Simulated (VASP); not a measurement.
# SnSe₂: band structure

SnSe₂, P-3m1 (no. 164), 3 atoms in the cell. PBE0; PAW potentials Sn_d, Se (PBE set).

What the run is for: bands; k points a path segment: 6; Route: KPOINTS_OPT.

## Input

INCAR.step1:
```
SYSTEM = SnSe2
ALGO = Normal
EDIFF = 1E-5
EFERMI = MIDGAP
ENCUT = 240
GGA = PE
GGA_COMPAT = .False.
ISMEAR = 0
KPAR = 2
LASPH = .True.
LCHARG = .False.
LREAL = .False.
LWAVE = .True.
NBANDS = 26
NELM = 120
PREC = SingleN
SIGMA = 0.03
```

INCAR.step2, as INCAR.step1 but for:
```
- EDIFF = 1E-5
- LWAVE = .True.
+ AEXX = 0.25
+ EDIFF = 1E-6
+ HFRCUT = -1
+ ISTART = 1
+ LHFCALC = .True.
+ LWAVE = .False.
+ PRECFOCK = Fast
```

KPOINTS:
```
Automatic mesh
0
Gamma
  6 6 4
  0 0 0
```

KPOINTS_OPT:
```
path GMKGALHA,LM,KH
6
line-mode
reciprocal
 0.0000000000  0.0000000000  0.0000000000  G
 0.5000000000  0.0000000000  0.0000000000  M

 0.5000000000  0.0000000000  0.0000000000  M
 0.3333333333  0.3333333333  0.0000000000  K

 0.3333333333  0.3333333333  0.0000000000  K
 0.0000000000  0.0000000000  0.0000000000  G

 0.0000000000  0.0000000000  0.0000000000  G
 0.0000000000  0.0000000000  0.5000000000  A

 0.0000000000  0.0000000000  0.5000000000  A
 0.5000000000  0.0000000000  0.5000000000  L

 0.5000000000  0.0000000000  0.5000000000  L
 0.3333333333  0.3333333333  0.5000000000  H

 0.3333333333  0.3333333333  0.5000000000  H
 0.0000000000  0.0000000000  0.5000000000  A

 0.5000000000  0.0000000000  0.5000000000  L
 0.5000000000  0.0000000000  0.0000000000  M

 0.3333333333  0.3333333333  0.0000000000  K
 0.3333333333  0.3333333333  0.5000000000  H
```

POSCAR:
```
SnSe2
1.0
    3.8110000000      0.0000000000      0.0000000000
   -1.9055000000      3.3004228138      0.0000000000
    0.0000000000      0.0000000000      6.1360000000
Sn Se
1 2
Direct
    0.0000000000      0.0000000000      0.0000000000
    0.6666666667      0.3333333333      0.7510000000
    0.3333333333      0.6666666667      0.2490000000
```

Commands (each step's output is kept before the next begins):
```
cat potpaw_PBE.64/Sn_d/POTCAR potpaw_PBE.64/Se/POTCAR > POTCAR
cp INCAR.step1 INCAR
mpirun -np 2 vasp_std > vasp.out
cp INCAR.step2 INCAR
mpirun -np 2 vasp_std > vasp.out
```

## Result

- Gap on the path (eV): 2.110
- Direct gap on the path (eV): 2.543
- Smallest gap over path and mesh (eV): 2.110
- Fermi level (eV): 4.344

Limits: Spin-orbit coupling is off, though it shifts bands of the heavy elements by a tenth of an eV or more; 6 points a segment give these numbers, but are too few to draw the bands.

VASP 6.6.1 took 1616 s on 2 cores (AMD EPYC 9R45 (Zen 5)), a shared host.
